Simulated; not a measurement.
# AlRu (P4/mmm) in the unnamed code: settings compared

The runs below take AlRu through band structure, with HSE06, HSE03, HSEsol.

Program: the unnamed code. These are calculated values, not measurements. Logs are shortened: lines on timing, memory, paths and dates and some standing lists are left out, and cuts for length are marked.

### Step 1. The crystal as given

The structure is tetragonal, space group P4/mmm (No. 123). The conventional cell has a = 2.851 Å, b = 2.851 Å, c = 3.866 Å, α = 90.00°, β = 90.00°, γ = 90.00°. Al (site symmetry 4/mmm) has 8 Ru at 2.79 Å and 4 Al at 2.85 Å as nearest neighbours. Ru (site symmetry 4/mmm) is surrounded by 8 Al at 2.79 Å and 4 Ru at 2.85 Å.

The cell was built by a generator and needn't be a form met in nature.

### Step 2. Band structure, HSE06

The input, input:

```
crystal:
  lattice:
    - [2.85071093, 0.0, 0.0]
    - [0.0, 2.85071093, 0.0]
    - [0.0, 0.0, 3.86602858]
  atoms:
    - { symbol: Al, position: [0.5, 0.5, 0.5] }
    - { symbol: Ru, position: [0.0, 0.0, 0.0] }
hamiltonian:
  xc: hse06
  pseudopotentials: { kind: paw }
kpoints:
  mp_grid: { grid: [5, 5, 4] }
  band_path:
    path:
      - [[0.0, 0.0, 0.0], [0.0, 0.5, 0.0], [0.5, 0.5, 0.0], [0.0, 0.0, 0.0], [0.0, 0.0, 0.5], [0.0, 0.5, 0.5], [0.5, 0.5, 0.5], [0.0, 0.0, 0.5]]
      - [[0.0, 0.5, 0.0], [0.0, 0.5, 0.5]]
      - [[0.5, 0.5, 0.0], [0.5, 0.5, 0.5]]
    npoints: 4
scf:
  occupations: { method: fermi_dirac, width: 0.05 }
  n_extra_bands: 6
output:
  forces: true
  stress: true
  eigenvalues: true
  fatbands: false
```

Potentials or basis: unnamed-code PAW.

What it wrote:

```text
[... 2 lines left out ...]
scf.n_extra_bands = 6 over 10 filled bands (N_el = 19.0): the run solves 16 bands
GPUs: using 1 of 1 available (devices: 1).
Engine: dft, x86_64-unknown-linux-gnu
Pseudopotentials: kind: paw
Pseudopotential: Al, paw, valence charge 3, recommended cutoff 420 eV (normal), Al.paw
Pseudopotential: Ru, paw, valence charge 16, recommended cutoff 420 eV (normal), Ru.paw
Functional definition: HSE06
  parameter a = 0.25
  parameter omega = 0.11/bohr
  exchange = pbe_x - a*pbe_x_sr(omega) + a*exact_x_sr(omega)
  correlation = pbe_c
device memory: the entry about to start is reckoned to put 0.4 GiB on a device that reports 43.2 GiB free (of which the cap on the GPU budget leaves the run 18.0 GiB)
GPU FFT provider: cuFFT
GPU libraries: cuBLAS 13.8.2, cuFFT 12.4.0, cuSOLVER 12.3.4
Crystal: 2 atoms, lattice volume = 31.417 Å³
Basis set: ecut = 420 eV, 625 PW (Γ), exchange–correlation on 40×40×54 points (8 copies of the dense FFT grid, shifted against one another)
Bands: 16, of which v1, the nominal top of the filled ones, is band 10 counted from 1 (9 counted from 0)
Symmetry: 16 space group operations
Space group: P4/mmm (ITA 123), of the structure as read, at distance tolerance 3.2e-5 Å
k-points: 18 of 100
Non-local potential: Al, projectors of the file, l = 0: 2, l = 1: 2, l = 2: 1
Non-local potential: Ru, projectors of the file, l = 0: 3, l = 1: 2, l = 2: 2, l = 3: 1
PAW form: soft (Blöchl's): semilocal exchange-correlation on the pseudo side does not see the compensation charge
PAW frozen core: Al, regenerated for the run's functional, and the local potential with it (the file was generated under x = pbe(κ = 0.804, μ = 0.2195149727645171), c = pbe(β = 0.06672455060314922))
PAW frozen core: Ru, regenerated for the run's functional, and the local potential with it (the file was generated under x = pbe(κ = 0.804, μ = 0.2195149727645171), c = pbe(β = 0.06672455060314922))
PAW one-centre angular grid: Al, 110 points (default); XC on 64 Gauss nodes
PAW one-centre angular grid: Ru, 590 points (default); XC on 64 Gauss nodes
Initial density: superposition of atomic densities (neutral atoms: chi_scale 0, normalization atom), corrected by the library's trained network
Initial wavefunctions: pseudopotential atomic-orbital guess
GPU buffer pool allocated for 10800 grid points (all kernels)
GPU transforms: local potential and band sums: pruned to the plane-wave sphere, on 20×20×25
Functional: x = pbe(κ = 0.804, μ = 0.2195149727645171), c = pbe(β = 0.06672455060314922), warm-up for x = pbe(κ = 0.804, μ = 0.2195149727645171) + 0.25 (exact − pbe) at short range (hse, ω = 0.20786987370883472 Å⁻¹), c = pbe(β = 0.06672455060314922); HSE06 as pw.x's `hse` composes it (authors' and Libxc's form: `xc: wpbeh`)
SCF iter   1: F=—  HF=-6416.709652 eV  |F-HF|=—  |Δ(HF+E_count)|=         —  Δρ=9.58e-3  dr2=1.49e-2  ethr=1.77e-3  ⟨swp⟩=7.2  Hψ=1252  notcnv=0
preconditioner: auto → none  [metal: Δε(μ)=0.039 eV  Ē_g=9.508 eV  σ=0.050 eV  W_gap=0.18  n_scr=6 (ndim 8)  ℏωp=22.0 eV  f_vac=0.000  D(μ)=2.35/eV (n_scr^D=28)  sad-step TF]
SCF iter   2: F=—  HF=-6416.706733 eV  |F-HF|=—  |Δ(HF+E_count)|=   2.92e-3  Δρ=4.39e-3  dr2=4.91e-3  ethr=7.83e-5  ⟨swp⟩=3.5  Hψ=576  notcnv=0  defer=6
iter 3 solved again at ethr=2.13e-7 eV; its pass at ethr=2.59e-5 eV (dr2=4.05e-5 eV) is discarded
SCF iter   3: F=—  HF=-6416.705509 eV  |F-HF|=—  |Δ(HF+E_count)|=   1.22e-3  Δρ=5.80e-4  dr2=4.09e-5  ethr=2.13e-7  ⟨swp⟩=3.4  Hψ=1203  notcnv=0  defer=1
SCF iter   4: F=—  HF=-6416.705507 eV  |F-HF|=—  |Δ(HF+E_count)|=   1.94e-6  Δρ=1.16e-4  dr2=3.64e-6  ethr=2.13e-7  ⟨swp⟩=2.2  Hψ=473  notcnv=0  defer=1
SCF iter   5: F=—  HF=-6416.705507 eV  |F-HF|=—  |Δ(HF+E_count)|=   1.34e-7  Δρ=2.22e-5  dr2=1.19e-7  ethr=1.92e-8  ⟨swp⟩=3.2  Hψ=527  notcnv=0  defer=1
SCF iter   6: F=—  HF=-6416.705507 eV  |F-HF|=—  |Δ(HF+E_count)|=   1.85e-8  Δρ=5.83e-6  dr2=2.62e-9  ethr=6.26e-10  ⟨swp⟩=3.3  Hψ=595  notcnv=0
SCF iter   7: F=-6416.705507 eV  HF=-6416.705507 eV  |F-HF|=1.64e-10  |Δ(HF+E_count)|=   3.50e-9  Δρ=1.16e-6  dr2=2.43e-10  ethr=1.38e-11  ⟨swp⟩=3.1  Hψ=554  notcnv=0
SCF 1 converged in 7 iterations: F = -6416.705507 eV  dr2 = 2.43e-10
device memory: the entry about to start is reckoned to put 1.0 GiB on a device that reports 56.4 GiB free (of which the cap on the GPU budget leaves the run 18.0 GiB)
GPU FFT provider: cuFFT
GPU libraries: cuBLAS 13.8.2, cuFFT 12.4.0, cuSOLVER 12.3.4
[... 2 lines left out ...]
GPU buffer pool allocated for 10800 grid points (all kernels)
GPU transforms: local potential and band sums: pruned to the plane-wave sphere, on 20×20×25
Functional: x = pbe(κ = 0.804, μ = 0.2195149727645171) + 0.25 (exact − pbe) at short range (hse, ω = 0.20786987370883472 Å⁻¹), c = pbe(β = 0.06672455060314922); HSE06 as pw.x's `hse` composes it (authors' and Libxc's form: `xc: wpbeh`)
Exchange kernel: α = 0.2500, screened, ω = 0.2079 Å⁻¹, Wigner–Seitz truncation, v(0) = 1023.9221 eV·Å³, q-mesh 5×5×4, nearest image of the exchange supercell L = 14.25 Å, pair-density grid 15×15×18, without the augmentation charges, whose exchange is taken in its separable form by FFT convolution over the k-point mesh (sized by the pseudopotential files, 20×20×27 at the most), smooth part of the exact exchange by density-matrix convolution in up to 1.21 GiB of GPU memory as planned if the GPU has room (build and FFT work areas not counted)
Frozen-core exchange: fock
[... 9 lines left out ...]
SCF 2 stopped early in 7 iterations: F = -6418.643958 eV  dr2 = 3.72e-6
hybrid outer 1: dexx = +1.269e-2 eV, tail = 4.01e-5 eV
GPU FFT provider: cuFFT
GPU libraries: cuBLAS 13.8.2, cuFFT 12.4.0, cuSOLVER 12.3.4
GPU buffer pool allocated for 10800 grid points (all kernels)
GPU transforms: local potential and band sums: pruned to the plane-wave sphere, on 20×20×25
Exchange kernel: α = 0.2500, screened, ω = 0.2079 Å⁻¹, Wigner–Seitz truncation, v(0) = 1023.9221 eV·Å³, q-mesh 5×5×4, nearest image of the exchange supercell L = 14.25 Å, pair-density grid 15×15×18, without the augmentation charges, whose exchange is taken in its separable form by FFT convolution over the k-point mesh (sized by the pseudopotential files, 20×20×27 at the most), smooth part of the exact exchange by density-matrix convolution in up to 1.21 GiB of GPU memory as planned if the GPU has room (build and FFT work areas not counted)
Frozen-core exchange: fock
[... 7 lines left out ...]
SCF 3 converged in 6 iterations: F = -6418.643823 eV  dr2 = 4.73e-9
  Residual-converged pass: ⟨swp⟩=3.0  Hψ=513  notcnv=0  max |occ|·‖R‖ = 2.4e-6 eV (tolerance 2.4e-6 eV)  dr2=4.73e-9  dr2_onsite=4.59e-10  max |Δocc| = 1.8e-12
hybrid outer 2: dexx = +1.874e-5 eV, tail = 1.17e-7 eV, Δε = 1.20e-2 eV (about 1.02e-3 eV left of the loop's levels)
GPU FFT provider: cuFFT
GPU libraries: cuBLAS 13.8.2, cuFFT 12.4.0, cuSOLVER 12.3.4
GPU buffer pool allocated for 10800 grid points (all kernels)
GPU transforms: local potential and band sums: pruned to the plane-wave sphere, on 20×20×25
Exchange kernel: α = 0.2500, screened, ω = 0.2079 Å⁻¹, Wigner–Seitz truncation, v(0) = 1023.9221 eV·Å³, q-mesh 5×5×4, nearest image of the exchange supercell L = 14.25 Å, pair-density grid 15×15×18, without the augmentation charges, whose exchange is taken in its separable form by FFT convolution over the k-point mesh (sized by the pseudopotential files, 20×20×27 at the most), smooth part of the exact exchange by density-matrix convolution in up to 1.21 GiB of GPU memory as planned if the GPU has room (build and FFT work areas not counted)
Frozen-core exchange: fock
[... 4 lines left out ...]
SCF 4 converged in 3 iterations: F = -6418.643822 eV  dr2 = 1.16e-8
  Residual-converged pass: ⟨swp⟩=2.9  Hψ=521  notcnv=0  max |occ|·‖R‖ = 2.4e-6 eV (tolerance 2.4e-6 eV)  dr2=1.17e-8  dr2_onsite=3.79e-10  max |Δocc| = 8.1e-12
hybrid outer 3: dexx = +4.851e-8 eV, tail = 3.08e-8 eV, Δε = 3.49e-4 eV (about 2.84e-4 eV left of the loop's levels), ΔF = 2.54e-27 eV/Å (tail inf)
device memory: the entry about to start is reckoned to put 0.3 GiB on a device that reports 55.9 GiB free (of which the cap on the GPU budget leaves the run 18.0 GiB)
NSCF: frozen V_eff on 39 k-points, pencils in batches of 32, up to order 72
hybrid SCF converged: 3 outer / 16 inner (+7 warm-up), last move |dexx| = 4.85e-8 eV, tail = 3.08e-8 eV
Stability not checked: this state was not tested for a lower state beside it, because the functional holds exact exchange (a hybrid, or Hartree-Fock), whose exchange loop this test does not read (fock_operator; see scf.lower_state_search)
Free energy (F): -6418.643822 eV
Frozen-core exchange: fock
Harris-Foulkes:  -6418.643822 eV  (|F-HF|=6.64e-9)
Internal energy: -6418.627129 eV  (E = F + TS)
E sigma→0 (E₀):  -6418.635475 eV
Entropy (-TS):   -0.016693 eV (-8.347 meV/atom)
Fermi energy:    13.230277 eV
--- Per-component energies (eV) ---
  E_band       = -203.630039
  E_kinetic    = 536.607934
  E_local      = -2022.281329  (includes V_loc(G=0)·N_el)
  E_nonlocal   = 352.508021
  E_hartree    = 729.257847
  E_xc         = -184.221438
  E_vxc        = -212.478875  (∫ρ·V_xc dr)
  E_exx        = -57.888156  (= α·E_x^exact, valence–valence)
  E_paw        = -3917.094919  (= ΣΔE_a)
  E_vpaw       = -200.721009  (= ΣTr[D̂ρ^β])
  E_aug_tail   = -0.000177  (compensation charges beyond the density's cutoff)
  E_ewald      = -1854.979687
  E_core_change = -0.535224  (= ΣΔE_core)
  E_smearing   = -0.016693  (= −TS)
  E_closure    = 0.000001  (closes the sum)
  Σ components = -6418.643822   (vs F -6418.643822, Δ=0.00e0)
--- Forces (eV/Å), atoms counted from 1 ---
  atom   1  Al     0.00000000    -0.00000000    -0.00000000
  atom   2  Ru     0.00000000     0.00000000     0.00000000
  max |Σ_I F_I| component: 1.26e-28 eV/Å
--- Stress (GPa, compression-positive) ---
      -18.249296      -0.000000      -0.000000
       -0.000000     -18.249296      -0.000000
       -0.000000      -0.000000     -31.462844
  P = ⅓ Tr σ = -22.6538 GPa (-226.538 kbar)
--- Band table (eV; the first three rows and the last of 18) ---
  k-point 0: bands = ["-62.9599", "-31.4786", "-31.4478", "-31.4478", "2.9888", "9.2317", "9.4155", "12.9165", "12.9165", "14.0435", "14.4953", "20.9631", "22.2257", "22.2257", "23.6784", "28.7524"]
  k-point 1: bands = ["-62.9599", "-31.4829", "-31.4471", "-31.4471", "3.7581", "8.5561", "9.5034", "12.6590", "12.6775", "12.6775", "14.5091", "22.6632", "23.2067", "23.3587", "23.3587", "28.6684"]
  k-point 2: bands = ["-62.9598", "-31.4863", "-31.4463", "-31.4463", "5.2686", "6.8533", "9.5948", "12.0216", "12.4574", "12.4574", "14.5229", "21.8878", "24.4323", "25.6936", "25.6936", "26.7214"]
  k-point 17: bands = ["-62.8987", "-31.7542", "-31.7521", "-31.4270", "8.2601", "8.6380", "9.1098", "13.3916", "14.4189", "15.4476", "16.0760", "16.6599", "19.2857", "19.7251", "21.0971", "23.5294"]
```

Wall time 19 s (1 × NVIDIA H100 80GB HBM3 with 2 threads of AMD EPYC 7R13 (Zen 3), shared host); peak memory 1.7 GiB.

Results:

- Free energy: -6418.6438 eV
- Pressure: -22.7 GPa
- Band gap on the k mesh: none (metal or under the smearing width)

Stress tensor (GPa, compression positive):
```
-18.25   0.00   0.00
  0.00 -18.25   0.00
  0.00   0.00 -31.46
```

Levels at the corners of the path, in eV from the Fermi level:
| point | band 6 | band 7 | band 8 | band 9 | band 10 | band 11 | band 12 | band 13 | band 14 | band 15 |
| --- | --- | --- | --- | --- | --- | --- | --- | --- | --- | --- |
| Γ | -4.00 | -3.81 | -0.31 | -0.31 | 0.81 | 1.27 | 7.73 | 9.00 | 9.00 | 10.45 |
| X | -5.07 | -3.80 | -2.94 | -0.93 | 0.16 | 3.51 | 6.65 | 6.75 | 9.91 | 12.92 |
| M | -2.63 | -2.63 | -2.27 | -0.46 | -0.46 | 2.73 | 5.62 | 7.00 | 7.34 | 11.93 |
| Γ | -4.00 | -3.81 | -0.31 | -0.31 | 0.81 | 1.27 | 7.73 | 9.00 | 9.00 | 10.45 |
| Z | -6.38 | -3.64 | -1.21 | -0.77 | -0.77 | 1.29 | 8.66 | 11.20 | 12.46 | 12.46 |
| R | -3.46 | -2.80 | -1.16 | -0.83 | -0.33 | -0.21 | 3.92 | 5.47 | 13.08 | 14.30 |
| A | -4.39 | -4.39 | 0.34 | 2.46 | 2.75 | 3.59 | 4.83 | 4.83 | 5.93 | 5.93 |
| Z | -6.38 | -3.64 | -1.21 | -0.77 | -0.77 | 1.29 | 8.66 | 11.20 | 12.46 | 12.46 |
| X | -5.07 | -3.80 | -2.94 | -0.93 | 0.16 | 3.51 | 6.65 | 6.75 | 9.91 | 12.92 |
| R | -3.46 | -2.80 | -1.16 | -0.83 | -0.33 | -0.21 | 3.92 | 5.47 | 13.08 | 14.30 |
| M | -2.63 | -2.63 | -2.27 | -0.46 | -0.46 | 2.73 | 5.62 | 7.00 | 7.34 | 11.93 |
| A | -4.39 | -4.39 | 0.34 | 2.46 | 2.75 | 3.59 | 4.83 | 4.83 | 5.93 | 5.93 |

Caveat: the k mesh is coarse (spacing up to 0.44 Å⁻¹), so the values aren't converged, least of all with exact exchange; so large a pressure means that the cell lies far from this level's equilibrium, or that cutoff or potentials fall short; the PAW data sets come from PBE, with cores solved anew for the run's functional, which leaves a small shift of forces and pressure; the thresholds are loose for stress.

### Step 3. Band structure, HSE03

input, as its differences from that of step 2:

```diff
@@ -9,3 +9,3 @@
 hamiltonian:
-  xc: hse06
+  xc: { exchange: pbe, correlation: pbe, exx: { coeff: 0.25, omega: 0.3 } }
   pseudopotentials: { kind: paw }
```

Potentials or basis: unnamed-code PAW.

Run time: 15 s. Hardware: 1 × NVIDIA H100 80GB HBM3 with 2 threads of AMD EPYC 7R13 (Zen 3), shared host; peak memory 1.7 GiB.

Results (log left out):

| Item | Value |
| --- | --- |
| Free energy | -6418.6968 eV |
| Pressure | -22.1 GPa |
| Band gap on the k mesh | none (metal or under the smearing width) |

Stress tensor (GPa, compression positive):
```
-18.11   0.00   0.00
  0.00 -18.11   0.00
  0.00   0.00 -30.22
```

Levels at the corners of the path, in eV from the Fermi level:
```csv
point,band 6,band 7,band 8,band 9,band 10,band 11,band 12,band 13,band 14,band 15
Γ,-3.90,-3.71,-0.25,-0.25,0.74,1.10,7.54,8.82,8.82,10.25
X,-4.96,-3.69,-2.85,-0.89,0.18,3.32,6.49,6.58,9.71,12.71
M,-2.56,-2.56,-2.21,-0.46,-0.46,2.56,5.45,6.80,7.17,11.74
Γ,-3.90,-3.71,-0.25,-0.25,0.74,1.10,7.54,8.82,8.82,10.25
Z,-6.25,-3.53,-1.18,-0.68,-0.68,1.13,8.49,11.03,12.26,12.26
R,-3.36,-2.75,-1.12,-0.81,-0.34,-0.15,3.77,5.28,12.88,14.11
A,-4.27,-4.27,0.22,2.32,2.56,3.46,4.67,4.67,5.74,5.74
Z,-6.25,-3.53,-1.18,-0.68,-0.68,1.13,8.49,11.03,12.26,12.26
X,-4.96,-3.69,-2.85,-0.89,0.18,3.32,6.49,6.58,9.71,12.71
R,-3.36,-2.75,-1.12,-0.81,-0.34,-0.15,3.77,5.28,12.88,14.11
M,-2.56,-2.56,-2.21,-0.46,-0.46,2.56,5.45,6.80,7.17,11.74
A,-4.27,-4.27,0.22,2.32,2.56,3.46,4.67,4.67,5.74,5.74
```

Caveat: the k mesh is coarse (spacing up to 0.44 Å⁻¹), so the values aren't converged, least of all with exact exchange; so large a pressure means that the cell lies far from this level's equilibrium, or that cutoff or potentials fall short; the PAW data sets come from PBE, with cores solved anew for the run's functional, which leaves a small shift of forces and pressure; the thresholds are loose for stress.

### Step 4. Band structure, HSEsol

input, as its differences from that of step 3:

```diff
@@ -9,3 +9,6 @@
 hamiltonian:
-  xc: { exchange: pbe, correlation: pbe, exx: { coeff: 0.25, omega: 0.3 } }
+  xc:
+    exchange: hjs_pbesol
+    correlation: pbesol
+    exx: { coeff: 0.25, omega: 0.207 }
   pseudopotentials: { kind: paw }
```

Run time: 23 s. Hardware: 1 × NVIDIA H100 80GB HBM3 with 2 threads of AMD EPYC 7R13 (Zen 3), shared host; peak memory 1.7 GiB.

It converged, with:

```yaml
Free_energy: -6364.3037 eV
Pressure: -25.6 GPa
Band_gap_on_the_k_mesh: none (metal or under the smearing width)
```

Stress tensor (GPa, compression positive):
```
-21.35   0.00   0.00
  0.00 -21.35   0.00
  0.00   0.00 -34.15
```

Levels at the corners of the path, in eV from the Fermi level:
| point | band 6 | band 7 | band 8 | band 9 | band 10 | band 11 | band 12 | band 13 | band 14 | band 15 |
| --- | --- | --- | --- | --- | --- | --- | --- | --- | --- | --- |
| Γ | -4.02 | -3.83 | -0.31 | -0.31 | 0.81 | 1.27 | 7.73 | 8.98 | 8.98 | 10.47 |
| X | -5.07 | -3.80 | -2.96 | -0.94 | 0.17 | 3.51 | 6.64 | 6.74 | 9.93 | 12.89 |
| M | -2.63 | -2.63 | -2.28 | -0.46 | -0.46 | 2.73 | 5.63 | 7.00 | 7.34 | 11.90 |
| Γ | -4.02 | -3.83 | -0.31 | -0.31 | 0.81 | 1.27 | 7.73 | 8.98 | 8.98 | 10.47 |
| Z | -6.40 | -3.65 | -1.22 | -0.77 | -0.77 | 1.30 | 8.67 | 11.20 | 12.46 | 12.46 |
| R | -3.48 | -2.79 | -1.16 | -0.84 | -0.34 | -0.19 | 3.93 | 5.46 | 13.06 | 14.31 |
| A | -4.39 | -4.39 | 0.33 | 2.46 | 2.76 | 3.58 | 4.81 | 4.81 | 5.94 | 5.94 |
| Z | -6.40 | -3.65 | -1.22 | -0.77 | -0.77 | 1.30 | 8.67 | 11.20 | 12.46 | 12.46 |
| X | -5.07 | -3.80 | -2.96 | -0.94 | 0.17 | 3.51 | 6.64 | 6.74 | 9.93 | 12.89 |
| R | -3.48 | -2.79 | -1.16 | -0.84 | -0.34 | -0.19 | 3.93 | 5.46 | 13.06 | 14.31 |
| M | -2.63 | -2.63 | -2.28 | -0.46 | -0.46 | 2.73 | 5.63 | 7.00 | 7.34 | 11.90 |
| A | -4.39 | -4.39 | 0.33 | 2.46 | 2.76 | 3.58 | 4.81 | 4.81 | 5.94 | 5.94 |

Caveat: the k mesh is coarse (spacing up to 0.44 Å⁻¹), so the values aren't converged, least of all with exact exchange; so large a pressure means that the cell lies far from this level's equilibrium, or that cutoff or potentials fall short; the PAW data sets come from PBE, with cores solved anew for the run's functional, which leaves a small shift of forces and pressure; the thresholds are loose for stress.

### Step 5. Overview

```tsv
level	gap on the mesh (eV)	pressure (GPa)
HSE06	none	-22.7
HSE03	none	-22.1
HSEsol	none	-25.6
```

Alike in all rows: task band structure; potentials or basis unnamed-code PAW; no spin polarisation; cell as given; k mesh 5 × 5 × 4; cutoff (eV) 420; smearing fermi-dirac 0.05 eV; the mesh is coarse, so values aren't converged.

Caveats: all runs use coarse meshes; so large a pressure means that the cell lies far from this level's equilibrium, or that cutoff or potentials fall short; the PAW data sets come from PBE, with cores solved anew for the run's functional, which leaves a small shift of forces and pressure; the thresholds are loose for stress.

Total energies depend on the potentials used, so only differences within one code and one set of settings carry meaning.
